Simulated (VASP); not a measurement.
# Si2Ni in VASP: relaxation of the atoms with PBEsol

Aim: the relaxation of the atoms of Si2Ni with PBEsol.

All numbers are computed with VASP 6.6.1; they aren't measurements. Logs are shortened: lines on timing, memory, paths and dates and some standing lists are left out, and cuts for length are marked.

## Step 1: Starting point

The cell holds a slab with vacuum, 6 atoms: a = 3.844 Å, b = 3.844 Å, c = 30.518 Å, α = 90.00°, β = 90.00°, γ = 120.00°.

The cell was built by a generator and needn't be a form met in nature.

## Step 2: Relaxation of the atoms, PBEsol

INCAR

```
SYSTEM = Si2Ni
ALGO = Fast
DIPOL = 0.5 0.5 0.500
EDIFF = 1E-6
EDIFFG = -0.02
ENCUT = 520
GGA = PS
IBRION = 2
IDIPOL = 3
ISIF = 2
ISMEAR = 1
LASPH = .True.
LCHARG = .False.
LDIPOL = .True.
LREAL = .False.
LWAVE = .False.
NELM = 120
NSW = 90
PREC = Accurate
SIGMA = 0.1
```

KPOINTS

```
k-points
0
Gamma
  10 10 1
  0 0 0
```

POSCAR

```
Si2Ni
1.0
    3.8436203400      0.0000000000      0.0000000000
   -1.9218101200      3.3286729000      0.0000000000
    0.0000000000      0.0000000000     30.5182783600
Si Ni
4 2
Direct
    0.6666670000      0.3333330000      0.4243265500
    0.0000000000      1.0000000000      0.4747777000
    0.3333340000      0.6666660000      0.5252255800
    0.6666670000      0.3333330000      0.5756734500
    0.3333340000      0.6666660000      0.4495504900
    0.0000000000      1.0000000000      0.5504462300
```

Potentials or basis: VASP PAW PBE potentials, release 64 (Si, Ni).

Run with:

```
> cat potpaw_PBE.64/Si/POTCAR potpaw_PBE.64/Ni/POTCAR > POTCAR
> mpirun -np 1 vasp_std > vasp.out
```

OUTCAR:

```text
SYSTEM = Si2Ni
   EDIFF = 1E-6
   EDIFFG = -0.02
   ENCUT = 520
   GGA = PS
   IBRION = 2
   ISIF = 2
   ISMEAR = 1
   LASPH = .True.
   LREAL = .False.
   NELM = 120
   NSW = 90
   PREC = Accurate

 ion  position               nearest neighbor table
   1  0.667  0.333  0.424-   5 2.35   5 2.35   5 2.35   2 2.70   2 2.70   2 2.70
   2  0.000  0.000  0.475-   6 2.31   5 2.35   5 2.35   5 2.35   3 2.70   3 2.70   3 2.70   1 2.70
                             1 2.70   1 2.70
   3  0.333  0.667  0.525-   5 2.31   6 2.35   6 2.35   6 2.35   4 2.70   2 2.70   2 2.70   4 2.70
                             4 2.70   2 2.70
   4  0.667  0.333  0.576-   6 2.35   6 2.35   6 2.35   3 2.70   3 2.70   3 2.70
   5  0.333  0.667  0.450-   3 2.31   1 2.35   1 2.35   1 2.35   2 2.35   2 2.35   2 2.35
   6  0.000  0.000  0.550-   2 2.31   3 2.35   3 2.35   3 2.35   4 2.35   4 2.35   4 2.35

  LATTYP: Found a hexagonal cell.
 ALAT       =     3.8436203400
 C/A-ratio  =     7.9399825322

  Lattice vectors:

 A1 = (   3.8436203400,   0.0000000000,   0.0000000000)
 A2 = (  -1.9218101200,   3.3286729000,   0.0000000000)
 A3 = (   0.0000000000,   0.0000000000,  30.5182783600)

Analysis of symmetry for initial positions (statically):
=====================================================================
 Subroutine PRICEL returns:
 Original cell was already a primitive cell.

 Routine SETGRP: Setting up the symmetry group for a
 hexagonal supercell.

 Subroutine GETGRP returns: Found 12 space group operations
 (whereof  6 operations were pure point group operations)
 out of a pool of 24 trial point group operations.

The static configuration has the point symmetry C_3v.
 The point group associated with its full space group is D_3d.

Analysis of symmetry for dynamics (positions and initial velocities):
=====================================================================
 Subroutine PRICEL returns:
 Original cell was already a primitive cell.

 Routine SETGRP: Setting up the symmetry group for a
 hexagonal supercell.

 Subroutine GETGRP returns: Found 12 space group operations
 (whereof  6 operations were pure point group operations)
 out of a pool of 24 trial point group operations.

The dynamic configuration has the point symmetry C_3v.
 The point group associated with its full space group is D_3d.

 Subroutine INISYM returns: Found 12 space group operations
 (whereof  6 operations are pure point group operations),
 and found     1 'primitive' translations

----------------------------------------------------------------------------------------

                                     Primitive cell

  volume of cell :     390.4556

  direct lattice vectors                    reciprocal lattice vectors
     3.843620340  0.000000000  0.000000000     0.260171378  0.150210009  0.000000000
    -1.921810120  3.328672900  0.000000000     0.000000000  0.300420026  0.000000000
     0.000000000  0.000000000 30.518278360     0.000000000  0.000000000  0.032767248

  length of vectors
     3.843620340  3.843620352 30.518278360     0.300420027  0.300420026  0.032767248

  position of ions in fractional coordinates (direct lattice)
     0.666667000  0.333333000  0.424326550
     0.000000000  0.000000000  0.474777700
     0.333334000  0.666666000  0.525225580
     0.666667000  0.333333000  0.575673450
     0.333334000  0.666666000  0.449550490
     0.000000000  0.000000000  0.550446230

  ion indices of the primitive-cell ions
   primitive index   ion index
                 1           1
                 2           2
                 3           3
                 4           4
                 5           5
                 6           6

----------------------------------------------------------------------------------------

 KPOINTS: k-points

Automatic generation of k-mesh.
 Grid dimensions read from file:
 generate k-points for:   10   10    1

 Generating k-lattice:

  Cartesian coordinates                     Fractional coordinates (reciprocal lattice)
     0.026017138  0.015021001  0.000000000     0.100000000  0.000000000  0.000000000
     0.000000000  0.030042003  0.000000000     0.000000000  0.100000000  0.000000000
     0.000000000  0.000000000  0.032767248     0.000000000  0.000000000  1.000000000

  Length of vectors
     0.030042003  0.030042003  0.032767248

  Shift w.r.t. Gamma in fractional coordinates (k-lattice)
     0.000000000  0.000000000  0.000000000

 Subroutine IBZKPT returns following result:
 ===========================================

 Found     14 irreducible k-points:

 Following reciprocal coordinates:
            Coordinates               Weight
  0.000000  0.000000  0.000000      1.000000
  0.100000  0.000000  0.000000      6.000000
  0.200000  0.000000  0.000000      6.000000
  0.300000 -0.000000  0.000000      6.000000
  0.400000 -0.000000  0.000000      6.000000
  0.500000 -0.000000  0.000000      3.000000
  0.100000  0.100000  0.000000      6.000000
  0.200000  0.100000  0.000000     12.000000
  0.300000  0.100000  0.000000     12.000000
  0.400000  0.100000  0.000000     12.000000
  0.200000  0.200000  0.000000      6.000000
  0.300000  0.200000  0.000000     12.000000
  0.400000  0.200000  0.000000      6.000000
  0.300000  0.300000  0.000000      6.000000
   k-points           NKPTS =     14   k-points in BZ     NKDIM =     14   number of bands    NBANDS=     22
   number of dos      NEDOS =    301   number of ions     NIONS =      6
   total plane-waves  NPLWV = 216000
   dimension x,y,z NGX =    30 NGY =   30 NGZ =  240
   dimension x,y,z NGXF=    60 NGYF=   60 NGZF=  480
   ions per type =               4   2
   NGX,Y,Z   is equivalent  to a cutoff of  12.98, 12.98, 13.07 a.u.
   NGXF,Y,Z  is equivalent  to a cutoff of  25.95, 25.95, 26.15 a.u.
 SYSTEM =  Si2Ni
   PREC   = accura    normal or accurate (medium, high low for compatibility)
   ISTART =      0    job   : 0-new  1-cont  2-samecut
   ICHARG =      2    charge: 1-file 2-atom 10-const
   ISPIN  =      1    spin polarized calculation?
   LNONCOLLINEAR =      F non collinear calculations
   LSORBIT =      F    spin-orbit coupling
   LASPH  =      T    aspherical Exc in radial PAW
   ENCUT  =  520.0 eV  38.22 Ry    6.18 a.u.   7.15  7.15 56.74*2*pi/ulx,y,z
   NELM   =    120;   NELMIN=  2; NELMDL= -5     # of ELM steps
   EDIFF  = 0.1E-05   stopping-criterion for ELM
   LREAL  =      F    real-space projection
   EDIFFG = -.2E-01   stopping-criterion for IOM
   NSW    =     90    number of steps for IOM
   IBRION =      2    ionic relax: 0-MD 1-quasi-New 2-CG
   NFREE  =      1    steps in history (QN), initial steepest desc. (CG)
   ISIF   =      2    stress and relaxation
   ISYM   =      2    0-nonsym 1-usesym 2-fastsym
   POTIM  = 0.5000    time-step for ionic-motion
   TEBEG  =    0.0;   TEEND  =   0.0 temperature during run
   PSTRESS=    0.0 pullay stress
   NELECT =      36.0000    total number of electrons
   NUPDOWN=      -1.0000    fix difference up-down
   EMIN   =  10.00;   EMAX   =-10.00  energy-range for DOS
   EFERMI =   0.00;   METHOD = LEGACY
   ISMEAR =     1;   SIGMA  =   0.10  broadening in eV -4-tet -1-fermi 0-gaus
   EFERMI_NEDOS =   21; number of points for ismear=-14 and -15
   IALGO  =     68    algorithm
   IMIX   =      4    mixing-type and parameters
     AMIX     =   0.40;   BMIX     =  1.00
     AMIX_MAG =   1.60;   BMIX_MAG =  1.00
  volume/ion in A,a.u.               =      65.08       439.15
  Fermi-wavevector in a.u.,A,eV,Ry     =   0.739580  1.397603  7.442094  0.546978
  Thomas-Fermi vector in A             =   1.833777
   LORBIT       =      0    0 simple, 1 ext, 2 COOP (PROOUT), +10 PAW based schemes
   GGA     = PS    functional components
   LHFCALC =     F    Hartree Fock is set to
   AEXX    =    0.0000 exact exchange contribution
   IVDW    =     0    specifies the selected vdW correction
   LEPSILON=     F    determine dielectric tensor
   LRPA    =     F    only Hartree local field effects (RPA)
 conjugate gradient relaxation of ions
 non-spin polarized calculation
 RMM-DIIS sequential band-by-band and
 Methfessel and Paxton  Order N= 1 SIGMA  =   0.10
  energy-cutoff  :      520.00
  volume of cell :      390.46
 maximum number of plane-waves:     10575
 NGX is ok and might be reduce to    30
   NGX = 15   NGY = 15   NGZ =113

 dipolmoment           0.000000      0.000000      0.000001 electrons x Angstroem

--------------------------------------- Ionic step        1  -------------------------------------------

 number of electron      35.9999991 magnetization

 Free energy of the ion-electron system (eV)
  ---------------------------------------------------
  ext. energy  EPLUGINS =         0.00000000
  ---------------------------------------------------
  free energy    TOTEN  =       -35.82470830 eV

  energy without entropy =      -35.82051776  energy(sigma->0) =      -35.82331145

------------------------ aborting loop because EDIFF is reached ----------------------------------------

  FORCE on cell =-STRESS in cart. coord.  units (eV):
  Direction    XX          YY          ZZ          XY          YZ          ZX
  --------------------------------------------------------------------------------------
  -------------------------------------------------------------------------------------
  Total       -4.8600394     -4.8600395     -1.9585901     -0.0000001      0.0000000     -0.0000000
  in kB      -19.9424604    -19.9424609     -8.0367878     -0.0000003      0.0000000     -0.0000000
  external PRESSURE =     -15.9739031 kB  Pullay stress =       0.0000000 kB
[... 305 lines left out ...]
  energy  without entropy=      -35.9422991152  energy(sigma->0) =      -35.94357389

--------------------------------------- Ionic step        9  -------------------------------------------

 number of electron      35.9999983 magnetization

 dipolmoment           0.000000      0.000000     -0.000032 electrons x Angstroem

 Free energy of the ion-electron system (eV)
  ---------------------------------------------------
  ext. energy  EPLUGINS =         0.00000000
  ---------------------------------------------------
  free energy    TOTEN  =       -35.94430677 eV

  energy without entropy =      -35.94248238  energy(sigma->0) =      -35.94369864

 E-fermi :  -1.5795     XC(G=0):  -2.9413

 val. band max:       -1.5828957486   @ k =   0.5000  -0.0000   0.0000
 cond. band min:      -1.5271698406   @ k =   0.4000   0.1000   0.0000
 fundamental gap:      0.0557259080
 Fermi energy:        -1.5794977171

 k-point     1 :       0.0000    0.0000    0.0000
  band No.  band energies     occupation
      1     -14.6977      2.00000
      2     -12.8334      2.00000
      3      -8.9789      2.00000
      4      -6.4908      2.00000
      5      -6.4908      2.00000
      6      -6.3213      2.00000
[... 339 lines left out ...]
     21       1.2603      0.00000
     22       1.9010      0.00000

------------------------ aborting loop because EDIFF is reached ----------------------------------------

 vacuum level on the upper side and lower side of the slab       (xc-potential included)        -0.010        -0.009

  FORCE on cell =-STRESS in cart. coord.  units (eV):
  Direction    XX          YY          ZZ          XY          YZ          ZX
  --------------------------------------------------------------------------------------
  -------------------------------------------------------------------------------------
  Total       -2.6774140     -2.6774140      0.0508931     -0.0000000     -0.0000000     -0.0000000
  in kB      -10.9863764    -10.9863767      0.2088323     -0.0000002     -0.0000000     -0.0000000
  external PRESSURE =      -7.2546403 kB  Pullay stress =       0.0000000 kB

 VOLUME and BASIS-vectors are now :
 -----------------------------------------------------------------------------
  energy-cutoff  :      520.00
  volume of cell :      390.46
      direct lattice vectors                 reciprocal lattice vectors
     3.843620340  0.000000000  0.000000000     0.260171378  0.150210009  0.000000000
    -1.921810120  3.328672900  0.000000000     0.000000000  0.300420026  0.000000000
     0.000000000  0.000000000 30.518278360     0.000000000  0.000000000  0.032767248
[... 12 lines left out ...]
  FREE ENERGIE OF THE ION-ELECTRON SYSTEM (eV)
  ---------------------------------------------------
  free  energy   TOTEN  =       -35.9443067747 eV

  energy  without entropy=      -35.9424823829  energy(sigma->0) =      -35.94369864

 reached required accuracy - stopping structural energy minimisation

 vacuum level on the upper side and lower side of the slab         2.958         2.958
```

Run time: 8.7 min. Hardware: 1 thread of Intel Xeon 6975P-C (Granite Rapids), shared host; peak memory 0.59 GiB.

Results:

```yaml
Free_energy: -35.9443 eV
Energy_gained_by_relaxing: 19.9 meV/atom
Ionic_steps: 9
Largest_force_after_relaxing: 0.015 eV/Å
Band_gap_on_the_k_mesh: none (metal or under the smearing width)
```

Forces in eV/Å, atoms in the order of the input:
```
Si   0.000  0.000 -0.015
Si   0.000  0.000  0.012
Si   0.000  0.000 -0.012
Si   0.000  0.000  0.015
Ni   0.000  0.000 -0.014
Ni   0.000  0.000  0.014
```

The path:
```
step  energy change (eV)  largest force (eV/Å)  pressure (GPa)
   1              0.0000                0.6418           -1.60
   2             -0.0544                0.4721           -1.47
   3             -0.0915                0.3067           -1.21
   4             -0.0918                0.3160           -1.19
   5             -0.1083                0.1542           -1.03
   6             -0.1173                0.0925           -0.78
   7             -0.1173                0.0904           -0.78
   8             -0.1195                0.0288           -0.74
   9             -0.1196                0.0150           -0.73
```

Final structure:
```
Si Ni
1.0
     3.84362    0.00000    0.00000
    -1.92181    3.32867    0.00000
     0.00000    0.00000   30.51828
Si Ni
4 2
Direct
  0.66667 0.33333 0.42919
  0.00000 0.00000 0.47294
  0.33333 0.66667 0.52706
  0.66667 0.33333 0.57081
  0.33333 0.66667 0.45071
  0.00000 0.00000 0.54929
```

Caveat: the PAW data sets were made with another functional, which shifts forces and pressure a little. Spin polarisation is off, so any magnetic state and its effect on volume and gap are missing.
